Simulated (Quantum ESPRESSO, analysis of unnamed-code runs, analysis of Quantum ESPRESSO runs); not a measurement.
# Substitutional Se in Si: charge-transition level against experiment (Quantum ESPRESSO), part 2 of 6

How near does this set-up come to the measured charge-transition level? Subject: substitutional Se in Si. Set-up: PBE, GBRV 1.5 PBE, 64-site cell, PBE lattice, k: the zone centre alone then 2x2x2 shifted, dielectric constants 11.7 and 11.7 (handbook). The model is a cell of 64 host atoms with 1 Si taken out and 1 Se put in. The level is the Fermi energy at which two charge states have equal formation energy, after a correction for the images of the charge. A local or semilocal functional is the cheapest first rung.

Quantum ESPRESSO 7.5; PBE, GBRV 1.5 PBE, 64-site cell, PBE lattice, k: the zone centre alone then 2x2x2 shifted, dielectric constants 11.7 and 11.7 (handbook).

So far: The structure; Relaxation, charge +2.

**2. Relaxation, charge +2 (continued)**

Level of this step: Quantum ESPRESSO plane-wave DFT, PBE, GBRV 1.5 PBE potentials; relaxation of all atoms of a defect supercell (Quantum ESPRESSO).

The steps of the relaxation:

```csv
step,energy less that of the first step (eV)
0,0.0000
1,-0.7640
2,-1.1951
3,-1.3888
4,-1.4333
5,-1.4776
6,-1.5043
7,-1.5100
8,-1.5153
9,-1.5196
10,-1.5210
11,-1.5228
12,-1.5247
13,-1.5258
14,-1.5264
15,-1.5270
```

The atoms that moved most (Å):

```csv
atom,dx,dy,dz,length
Si27,-0.124,0.074,0.140,0.201
Si42,0.132,-0.086,0.119,0.197
Si49,0.085,0.137,-0.075,0.178
Si4,-0.107,-0.054,-0.106,0.160
Si14,-0.045,-0.060,0.048,0.090
Si6,-0.005,0.070,-0.041,0.082
Si53,0.033,0.061,0.043,0.082
Si23,-0.028,0.059,-0.048,0.081
```

Neighbours of Se8 at the end:

```csv
atom,distance (Å)
Si49,2.528
Si42,2.532
Si4,2.538
Si27,2.556
Si38,3.886
Si37,3.889
Si23,3.893
Si53,3.893
Si6,3.894
Si7,3.894
Si15,3.896
Si46,3.897
Si5,3.897
Si31,3.899
Si21,3.902
Si14,3.904
```

From the first step to the last the energy fell by 1.527 eV, and the largest move was 0.20 Å (Si27 and 1 other atom alike). Judged within 0.08 Å, the space group went from P1 to P-43m.

**3. Single point, charge +2**

The relaxed structure is kept, and the final numbers are taken at the final level and k-points.

This step: Quantum ESPRESSO plane-wave DFT, PBE, GBRV 1.5 PBE potentials; single point of a defect supercell.

File pw.in:

```
&CONTROL
  calculation = 'scf'
  prefix = 'pwscf'
  outdir = './tmp'
  pseudo_dir = './pseudo'
  tprnfor = .true.
  disk_io = 'low'
/
&SYSTEM
  ibrav = 0
  nat = 64
  ntyp = 2
  ecutwfc = 45
  ecutrho = 360
  nbnd = 132
  occupations = 'smearing'
  smearing = 'fd'
  degauss = 0.00073499
  tot_charge = 2
  nosym = .true.
/
&ELECTRONS
  conv_thr = 6d-08
  electron_maxstep = 100
  mixing_beta = 0.5
/
ATOMIC_SPECIES
Si    28.0850 si_pbe_v1.uspp.F.UPF
Se    78.9710 se_pbe_v1.uspp.F.UPF
CELL_PARAMETERS angstrom
  10.9364688678    0.0000000000    0.0000000000
   0.0000000000   10.9364688678    0.0000000000
   0.0000000000    0.0000000000   10.9364688678
ATOMIC_POSITIONS crystal
Si    -0.0007187921    0.0000840226    0.2479677975
Si    -0.0009095949    0.2484325381   -0.0004852539
[... 1 atom line left out ...]
Si     0.2405515984    0.2404929247    0.2404211476
[... 3 atom lines left out ...]
Se     0.3752387637    0.3743614976    0.3738414515
[... 5 atom lines left out ...]
Si     0.1227041037    0.3720163297    0.6261068444
Si     0.3711335562    0.1230820189    0.6262960645
[... 5 atom lines left out ...]
Si     0.1226526898    0.6263354514    0.3723606890
[... 5 atom lines left out ...]
Si     0.2401600810    0.5089297232    0.5090183991
[... 3 atom lines left out ...]
Si     0.3770035332    0.6261102956    0.6262944148
[... 5 atom lines left out ...]
Si     0.6265784277    0.1228004700    0.3725650700
[... 4 atom lines left out ...]
Si     0.5082988105    0.2410531768    0.5084844716
[... 3 atom lines left out ...]
Si     0.6264569481    0.3776631222    0.6264869626
[... 2 atom lines left out ...]
Si     0.5080172591    0.5087079985    0.2405734397
[... 3 atom lines left out ...]
Si     0.6264318699    0.6266160857    0.3773046954
[... 10 atom lines left out ...]
Si     0.8748404718    0.8745408179    0.8743344640
K_POINTS automatic
2 2 2 1 1 1
```

File pp_potential.in:

```
&INPUTPP
  prefix = 'pwscf'
  outdir = './tmp'
  filplot = 'potential.dat'
  plot_num = 11
/
&PLOT
  nfile = 1
  filepp(1) = 'potential.dat'
  iflag = 3
  output_format = 6
  fileout = 'potential.cube'
/
```

Run with:

```console
$ OMP_NUM_THREADS=1 mpirun -n 4 pw.x -nk 2 -in pw.in > pw.out
$ OMP_NUM_THREADS=1 mpirun -n 4 pp.x -in pp_potential.in > pp_potential.out
```

Output:

```text
[banner, memory and clock lines left out]
          URL

     bravais-lattice index     =            0
     lattice parameter (alat)  =      20.6669  a.u.
     unit-cell volume          =    8827.3016 (a.u.)^3
     number of atoms/cell      =           64
     number of atomic types    =            2
     number of electrons       =       256.00
     number of Kohn-Sham states=          132
     kinetic-energy cutoff     =      45.0000  Ry
     charge density cutoff     =     360.0000  Ry
     scf convergence threshold =      6.0E-08
     mixing beta               =       0.5000
     number of iterations used =            8  plain     mixing
     Exchange-correlation= SLA  PW   PBE  PBE
                           (   1   4   3   4   0   0   0)

     celldm(1)=  20.666931  celldm(2)=   0.000000  celldm(3)=   0.000000
     celldm(4)=   0.000000  celldm(5)=   0.000000  celldm(6)=   0.000000

     crystal axes: (cart. coord. in units of alat)
               a(1) = (   1.000000   0.000000   0.000000 )
               a(2) = (   0.000000   1.000000   0.000000 )
               a(3) = (   0.000000   0.000000   1.000000 )

     reciprocal axes: (cart. coord. in units 2 pi/alat)
               b(1) = (  1.000000  0.000000  0.000000 )
               b(2) = (  0.000000  1.000000  0.000000 )
               b(3) = (  0.000000  0.000000  1.000000 )

     PseudoPot. # 1 for Si read from file:
     si_pbe_v1.uspp.F.UPF
     Pseudo is Ultrasoft + core correction, Zval =  4.0
     Generated by new atomic code, or converted to UPF format
     Using radial grid of  899 points,  6 beta functions with:
                l(1) =   0
                l(2) =   0
                l(3) =   1
                l(4) =   1
                l(5) =   2
                l(6) =   2
     Q(r) pseudized with  8 coefficients,  rinner =    0.900   0.900   0.900
                                                       0.900   0.900

     PseudoPot. # 2 for Se read from file:
     se_pbe_v1.uspp.F.UPF
     Pseudo is Ultrasoft + core correction, Zval =  6.0
     Generated by new atomic code, or converted to UPF format
     Using radial grid of  877 points,  6 beta functions with:
                l(1) =   0
                l(2) =   0
                l(3) =   1
                l(4) =   1
                l(5) =   2
                l(6) =   2
     Q(r) pseudized with  8 coefficients,  rinner =    1.300   1.300   1.300
                                                       1.300   1.300

     atomic species   valence    mass     pseudopotential
     Si                4.00    28.08500     Si( 1.00)
     Se                6.00    78.97100     Se( 1.00)

     No symmetry found

   Cartesian axes

     site n.     atom                  positions (alat units)
         1        Si     tau(   1) = (  -0.0007188   0.0000840   0.2479678  )
         2        Si     tau(   2) = (  -0.0009096   0.2484325  -0.0004853  )
         3        Si     tau(   3) = (   0.2485578  -0.0015580  -0.0016209  )
         4        Si     tau(   4) = (   0.2405516   0.2404929   0.2404211  )
         5        Si     tau(   5) = (   0.1228732   0.1227969   0.3775889  )
         6        Si     tau(   6) = (   0.1227260   0.3775500   0.1228325  )
         7        Si     tau(   7) = (   0.3765809   0.1222913   0.1223298  )
         8        Se     tau(   8) = (   0.3752388   0.3743615   0.3738415  )
         9        Si     tau(   9) = (  -0.0004719  -0.0003901   0.7495728  )
        10        Si     tau(  10) = (  -0.0019328   0.2493876   0.4997500  )
        11        Si     tau(  11) = (   0.2494711  -0.0020614   0.4995843  )
[...]
60        Si     tau(  60) = (   0.7492587   0.7501483   0.7499326  )
        61        Si     tau(  61) = (   0.6251934   0.6249333   0.8748735  )
        62        Si     tau(  62) = (   0.6249688   0.8748502   0.6247837  )
        63        Si     tau(  63) = (   0.8737622   0.6254053   0.6248424  )
        64        Si     tau(  64) = (   0.8748405   0.8745408   0.8743345  )

     number of k points=     4  Fermi-Dirac smearing, width (Ry)=  0.0007
                       cart. coord. in units 2pi/alat
        k(    1) = (   0.2500000   0.2500000   0.2500000), wk =   0.5000000
        k(    2) = (   0.2500000   0.2500000  -0.2500000), wk =   0.5000000
        k(    3) = (   0.2500000  -0.2500000   0.2500000), wk =   0.5000000
        k(    4) = (   0.2500000  -0.2500000  -0.2500000), wk =   0.5000000

     Dense  grid:  1018357 G-vectors     FFT dimensions: ( 125, 125, 125)

     Smooth grid:   360093 G-vectors     FFT dimensions: (  90,  90,  90)

     Initial potential from superposition of free atoms

     starting charge     257.9576, renormalised to     256.0000
     Starting wfcs are  256 randomized atomic wfcs

     Self-consistent Calculation

     iteration #  1     ecut=    45.00 Ry     beta= 0.50
     Davidson diagonalization with overlap
     ethr =  1.00E-02,  avg # of iterations =  2.0

     Threshold (ethr) on eigenvalues was too large:
     Diagonalizing with lowered threshold

     Davidson diagonalization with overlap
     ethr =  7.62E-04,  avg # of iterations =  1.0

     total energy              =    -648.90076931 Ry
     estimated scf accuracy    <       2.08992677 Ry

     iteration #  2     ecut=    45.00 Ry     beta= 0.50
     Davidson diagonalization with overlap
     ethr =  8.16E-04,  avg # of iterations =  7.8

     total energy              =    -648.80207597 Ry
     estimated scf accuracy    <       1.03169619 Ry

     iteration #  3     ecut=    45.00 Ry     beta= 0.50
     Davidson diagonalization with overlap
     ethr =  4.03E-04,  avg # of iterations =  9.2

     total energy              =    -648.97598770 Ry
     estimated scf accuracy    <       0.68367294 Ry

     iteration #  4     ecut=    45.00 Ry     beta= 0.50
     Davidson diagonalization with overlap
     ethr =  2.67E-04,  avg # of iterations = 10.0

     total energy              =    -649.04834322 Ry
     estimated scf accuracy    <       0.03281904 Ry

     iteration #  5     ecut=    45.00 Ry     beta= 0.50
     Davidson diagonalization with overlap
     ethr =  1.28E-05,  avg # of iterations =  8.0

     total energy              =    -649.05727918 Ry
     estimated scf accuracy    <       0.00314109 Ry

     iteration #  6     ecut=    45.00 Ry     beta= 0.50
     Davidson diagonalization with overlap
     ethr =  1.23E-06,  avg # of iterations =  5.0

     total energy              =    -649.05773095 Ry
     estimated scf accuracy    <       0.00046405 Ry

     iteration #  7     ecut=    45.00 Ry     beta= 0.50
     Davidson diagonalization with overlap
     ethr =  1.81E-07,  avg # of iterations =  5.0

     total energy              =    -649.05788614 Ry
     estimated scf accuracy    <       0.00005217 Ry

     iteration #  8     ecut=    45.00 Ry     beta= 0.50
     Davidson diagonalization with overlap
     ethr =  2.04E-08,  avg # of iterations =  3.0

     total energy              =    -649.05789810 Ry
     estimated scf accuracy    <       0.00002165 Ry

     iteration #  9     ecut=    45.00 Ry     beta= 0.50
     Davidson diagonalization with overlap
     ethr =  8.46E-09,  avg # of iterations =  3.0

     total energy              =    -649.05790291 Ry
     estimated scf accuracy    <       0.00000166 Ry

     iteration # 10     ecut=    45.00 Ry     beta= 0.50
     Davidson diagonalization with overlap
     ethr =  6.48E-10,  avg # of iterations =  5.0

     total energy              =    -649.05790370 Ry
     estimated scf accuracy    <       0.00000221 Ry

     iteration # 11     ecut=    45.00 Ry     beta= 0.50
     Davidson diagonalization with overlap
     ethr =  6.48E-10,  avg # of iterations =  3.0

     total energy              =    -649.05790412 Ry
     estimated scf accuracy    <       0.00000016 Ry

     iteration # 12     ecut=    45.00 Ry     beta= 0.50
     Davidson diagonalization with overlap
     ethr =  6.16E-11,  avg # of iterations =  3.5

     End of self-consistent calculation

          k = 0.2500 0.2500 0.2500 ( 45013 PWs)   bands (ev):

    -8.7033  -5.5197  -5.0756  -5.0720  -4.9055  -4.5726  -4.5696  -4.4789
    -4.1390  -4.0498  -4.0467  -3.9110  -3.6860  -3.6836  -3.6120  -3.6018
    -3.5987  -3.4261  -3.4238  -3.4222  -3.2027  -2.9348  -2.9327  -2.8471
    -2.6120  -2.6106  -2.4238  -2.4131  -2.4119  -2.3881  -2.3687  -2.3663
    -1.6030  -0.9879  -0.9767  -0.8489  -0.8480  -0.8456  -0.7928  -0.7389
    -0.7383  -0.7178  -0.6695  -0.6681  -0.6398  -0.5376  -0.5353   0.0288
     0.1083   0.1516   0.1593   0.2391   0.2409   0.2427   0.9285   1.0858
     1.0879   1.2958   1.3005   1.3100   1.6520   1.6560   1.6686   2.0487
     2.0640   2.0658   2.0973   2.1012   2.1041   2.4262   2.4700   2.4730
     2.6566   2.6836   2.6855   2.7744   2.7753   2.7805   2.7816   2.7994
[...]
6.4613   6.9776   6.9799   7.1251

          k = 0.2500 0.2500-0.2500 ( 45013 PWs)   bands (ev):

[...]
6.4599   6.9785   6.9795   7.1265

          k = 0.2500-0.2500 0.2500 ( 45013 PWs)   bands (ev):

[...]
6.4597   6.9782   6.9794   7.1273

          k = 0.2500-0.2500-0.2500 ( 45013 PWs)   bands (ev):

[...]
3.3263   3.3319   3.3996   3.4004   3.4103   3.5321   3.6823   3.6828
     3.7192   3.7743   3.7756   3.8169   3.8176   3.8584   4.0425   4.0756
     4.0767   4.1274   4.1462   4.1470   4.1707   4.1723   4.1980   4.3922
     4.4295   4.4302   4.5050   4.6581   4.6587   4.6986   4.7462   4.8032
     4.8042   4.9132   4.9143   5.2187   5.2195   5.2757   5.6951   5.6970
     6.4619   6.9761   6.9768   7.1206

     the Fermi energy is     5.9749 ev

!    total energy              =    -649.05790415 Ry
     estimated scf accuracy    <       0.00000005 Ry
     smearing contrib. (-TS)   =      -0.00000000 Ry
     internal energy E=F+TS    =    -649.05790415 Ry

     The total energy is F=E-TS. E is the sum of the following terms:
     one-electron contribution =     155.86167217 Ry
     hartree contribution      =      37.72648620 Ry
     xc contribution           =    -299.10452859 Ry
     ewald contribution        =    -543.54153393 Ry

     convergence has been achieved in  12 iterations

     Forces acting on atoms (cartesian axes, Ry/au):

     atom    1 type  1   force =    -0.00060409   -0.00151910    0.00078210
     atom    2 type  1   force =    -0.00026131    0.00046728   -0.00121333
     atom    3 type  1   force =     0.00040406    0.00021373    0.00027217
     atom    4 type  1   force =     0.00175172    0.00249593    0.00273896
     atom    5 type  1   force =    -0.00052962    0.00005527    0.00007660
     atom    6 type  1   force =    -0.00039671    0.00035363   -0.00036402
     atom    7 type  1   force =     0.00250872   -0.00003620    0.00018921
     atom    8 type  2   force =    -0.00214122    0.00082503    0.00153662
     atom    9 type  1   force =    -0.00089887   -0.00095293    0.00067066
     atom   10 type  1   force =    -0.00112131    0.00070470   -0.00066827
[...]
atom   60 type  1   force =     0.00096866    0.00002586    0.00026423
     atom   61 type  1   force =    -0.00075530    0.00080018   -0.00074228
     atom   62 type  1   force =    -0.00042740   -0.00043325    0.00068956
     atom   63 type  1   force =     0.00001306    0.00021797    0.00052906
     atom   64 type  1   force =    -0.00021160    0.00028310    0.00004144

     Total force =     0.014839     Total SCF correction =     0.000424
```

(Part 2 of 6 ends here.)

[Logs are printed without paths, hosts, clocks, repeated set-up lines and the standing remarks that a program may print on its own settings, such as how far it seeks lower states.]

[Hosts, paths, dates, database ids (printed as entryN), source tags and the programs' standing remarks are cut or masked in the printed files.]

[For some hosts the program warned that the k-mesh of the response run may be too coarse for force constants and the static dielectric constant; such warnings are not shown here.]
